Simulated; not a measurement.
Ta2Ga: from a trial structure to a relaxed crystal

These are results of DFT r2SCAN, scalar-relativistic, plane waves, PAW, not measurements.

The start puts Ta2Ga on the beta-cristobalite structure type (Fd-3m, No. 227), with Ga in place of Si, Ta in place of O, at a guessed volume.

Input of the last, converged step (default PAW datasets):

```yaml
crystal:
  lattice:
    - [0.0, 5.4971223516, 5.4971223516]
    - [5.4971223516, 0.0, 5.4971223516]
    - [5.4971223516, 5.4971223516, 0.0]
  atoms:
    - { symbol: Ta, position: [0.125, 0.125, 0.125] }
    - { symbol: Ta, position: [0.625, 0.125, 0.125] }
    - { symbol: Ta, position: [0.125, 0.125, 0.625] }
    - { symbol: Ta, position: [0.125, 0.625, 0.125] }
    - { symbol: Ga, position: [0.0, 0.0, 0.0] }
    - { symbol: Ga, position: [0.25, 0.25, 0.25] }
basis:
  ecutwfc: 500
kpoints:
  mp_grid: { grid: [6, 6, 6] }
hamiltonian:
  xc: r2scan
scf:
  occupations: { method: gaussian, width: 0.1 }
output:
  forces: true
  stress: true
  eigenvalues: true
  write_density: true
  write_potential: true
  elf: true
  volumetric_format: npy
relax:
  adjacent_minimum: "off"
  f_tol: 0.01
  max_steps: 80
  cell: { stress_tol: 0.05 }
```

Launched as:

```bash
dft run input.yaml --threads 1 --pin off --max-ram 2560MiB --backend cpu --events-out ev --progress --plain --runs-dir out
```

Time: 2.1 min on 1 thread of Intel(R) Xeon(R) Platinum 8259CL CPU @ 2.50GHz (Skylake/Cascade Lake), with other jobs on the host, peak memory 1.6 GiB.

The program printed at the end:

```
WARN: The input density's exchange-correlation potential varies sharply where the density is thin. Do not read a vacuum level from v_tot or v_xc, or from such a field of the output density. On a cell that repeats whose density bears no net charge and no dipole along the vacuum's axis use v_es (v_loc + v_h of the components); under efield.dipole_correction with no amplitude use v_es + v_field, which holds any external_charges[].barrier, or the levels of the report's work_function block, which leave it out; under a non-zero efield.amplitude the vacuum is tilted and has no level; on a cell that repeats and bears such a dipole with no correction it is tilted too, and efield.dipole_correction with no amplitude gives each side of its ramp a level where efield: is served; in a cell that repeats whose density bears a net charge (total_charge, or a fill off its count) it is curved and has none; of a slab under crystal.periodic whose density bears no net charge use v_es, which has a level on each side, short of where the two are joined; of another it falls or rises all the way out and has none; of a slab beside external_charges read slab_vacuum_level instead, which it has where they leave it neutral. The grid or the basis barely resolves most such structure, and the values can differ between equally converged runs; as a rule a tighter scf.convergence.dr2_threshold does not remove it. Where the density itself ripples (under the LDA too) a higher basis.ecutwfc lessens it. The files hold the spikes' plane waves up to the density's cutoff. Files: v_tot and the like, and their columns of v_z.tsv (output.write_potential); v_xc and the like, and their columns of v_comp_z.tsv (output.write_potential_components); where files of the output density stand in their place, no point of their own thin density is over the threshold below, and this is of outcome.potential() and, of a run that writes arrays (npy), the arrays of these names. Measured: with its Gaussian average of σ = 0.25 Å subtracted twice, the exchange-correlation potential is over 0.1 eV at 630 of the grid points where the equally averaged density (valence and model cores) is under 1e-3 e/Å³, and 3.20 eV at the most among them, at an averaged density of 8.1e-4 e/Å³. See output.write_potential in the manual, Limitations
SCF converged after 6 iterations
Free energy (F): -47333.008784 eV
Harris-Foulkes:  -47333.008784 eV  (|F-HF|=9.46e-11)
Internal energy: -47332.896258 eV  (E = F + TS)
E sigma→0 (E₀):  -47332.952521 eV
Entropy (-TS):   -0.112525 eV (-18.754 meV/atom)
Fermi energy:    2.327576 eV
--- Per-component energies (eV) ---
  E_band       = -1617.488104
  E_kinetic    = 1679.266238
  E_local      = -14181.731359  (includes V_loc(G=0)·N_el)
  E_nonlocal   = 895.816649
  E_hartree    = 6106.404570
  E_xc         = -926.500211
  E_vxc        = -986.333745  (∫ρ·V_xc dr)
  E_paw        = -37675.405586  (= ΣΔE_a)
  E_vpaw       = -1289.367809  (= ΣTr[D̂ρ^β])
  E_aug_tail   = 0.000249  (compensation charges beyond the density's cutoff)
  E_vtau       = 52.052273  (kinetic-family band-sum trace: ∫τ·v_τ [+ j·A + Jᵃ·Aᵃ] dr)
  E_ewald      = -3226.415548
  E_core_change = -4.331261  (= ΣΔE_core)
  E_smearing   = -0.112525  (= −TS)
  E_closure    =  0.000000  (closes the sum)
  Σ components = -47333.008784   (vs F -47333.008784, Δ=0.00e0)
--- Forces (eV/Å), atoms counted from 1 ---
  atom   1  Ta     0.00000000     0.00000000     0.00000000
  atom   2  Ta     0.00000000     0.00000000     0.00000000
  atom   3  Ta     0.00000000     0.00000000     0.00000000
  atom   4  Ta     0.00000000     0.00000000     0.00000000
  atom   5  Ga     0.00000000     0.00000000     0.00000000
  atom   6  Ga     0.00000000     0.00000000     0.00000000
  max |Σ_I F_I| component: 1.50e-17 eV/Å
--- Stress (GPa, compression-positive) ---
        0.006486       0.000000       0.000000
        0.000000       0.006486       0.000000
        0.000000       0.000000       0.006486
  P = ⅓ Tr σ = 0.0065 GPa (0.065 kbar)
--- Relaxed structure (2 steps of the walk, 2 accepted, 1 SCFs on fresh bases) ---
  F+E_penalty+E_count = -47333.00878370 eV   max|allowed force component| = 2.968e-17 eV/Å   (the final SCF, on the basis selected at the relaxed cell)
  cell:  # Å, volume = 333.0568 Å³
    - [0.000000, 5.501690, 5.501690]
    - [5.501690, 0.000000, 5.501690]
    - [5.501690, 5.501690, 0.000000]
  atoms:
    - { symbol: Ta, position: [0.125000, 0.125000, 0.125000] }
    - { symbol: Ta, position: [0.625000, 0.125, 0.125] }
    - { symbol: Ta, position: [0.125000, 0.125000, 0.625000] }
    - { symbol: Ta, position: [0.125, 0.625000, 0.125] }
    - { symbol: Ga, position: [0.000000, 0.000000, 0.000000] }
    - { symbol: Ga, position: [0.250000, 0.250000, 0.250000] }
```

Total energies depend on the potentials used, so only differences within one code and one set of settings carry meaning.

The result has space group Fd-3m (No. 227). Ta is coordinated by 2 Ga at 2.38 Å; around Ga lie 4 Ta at 2.38 Å.

Against the elements it lies at 4.14 eV/atom. The zero of energy is the elements' standard structures at the same level; no fitted shifts are applied.

The k mesh leaves about 4 meV/atom of noise in metals. Spin–orbit coupling is left out.

A structure relaxed within its symmetry needn't be a true minimum.